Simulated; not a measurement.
**Energy, volume and coordination in Zn₂GeO₃**

These are results of an electronic-structure code, DFT PBE, scalar-relativistic, plane waves, PAW, not measurements. Settings: cutoff 420 eV, Γ-centred meshes spaced at most about 0.3 Å⁻¹, and about 0.25 Å⁻¹ or finer for metals (2π included), Gaussian smearing. No spin polarisation.

These are static total energies at zero pressure. Rows are sorted by volume; energies count from the lowest form computed. Coordination counts O atoms around Ge and Zn (those within 1.25 times the shortest such distance or 1.15 times the sum of covalent radii; a plus sign parts nearer from farther groups; the shortest distance is added where it is long for a bond). The table shows 5 of 6 forms computed.

| row | form | source | atoms | coordination | V (Å³/atom) | gap on mesh (eV) | ΔE (meV/atom) |
| --- | --- | --- | --- | --- | --- | --- | --- |
| 1 | R-3m | invented | 6 | Zn 3, Ge 6 | 11.6 | 0 | 114 |
| 2 | P6/mmm | invented | 6 | Zn 6, Ge 12 from 3.1 Å | 11.9 | 0 | 327 |
| 3 | P4/mmm | invented | 6 | Zn 1+4, Ge 2 | 12.4 | 0 | ? |
| 4 | P-4m2 | invented | 6 | Zn 5, Ge 4 | 13.5 | 0 | 0 |
| 5 | P6/mmm | invented | 6 | Zn 2, Ge 2 | 14.3 | 0 | 334 |

The cell of row 3:

```
Zn Ge O
1.0
     2.83527    0.00000    0.00000
     0.00000    2.83527    0.00000
     0.00000    0.00000    9.27875
Zn Ge O
2 1 3
Cartesian
  1.4176 1.4176 6.4919
  1.4176 1.4176 2.7869
  0.0000 0.0000 0.0000
  0.0000 0.0000 7.2546
  0.0000 0.0000 2.0241
  1.4176 1.4176 4.6394
```

Problem. How far above the lowest form does the open row lie?

Solution. 136 meV/atom, which puts it above row 1 and below row 2. Counting O atoms around Ge and Zn, row 3 has Zn 1+4, Ge 2 and the lowest form (row 4) has Zn 5, Ge 4.

An observed structure of this formula, if there is one, may be missing.

For metals, differences of a few meV/atom aren't resolved. Weakly bound directions are ill-defined at this level, which has no dispersion term (P-4m2), and this can change margins and order among such cells. The zero gap of P-4m2, P4/mmm, P6/mmm at 11.9 Å³/atom, P6/mmm at 14.3 Å³/atom may come from the functional, which often closes small gaps. Cells relaxed within their symmetry can be saddle points. Some candidate types were left out of the draw beforehand, so a known form may be missing.
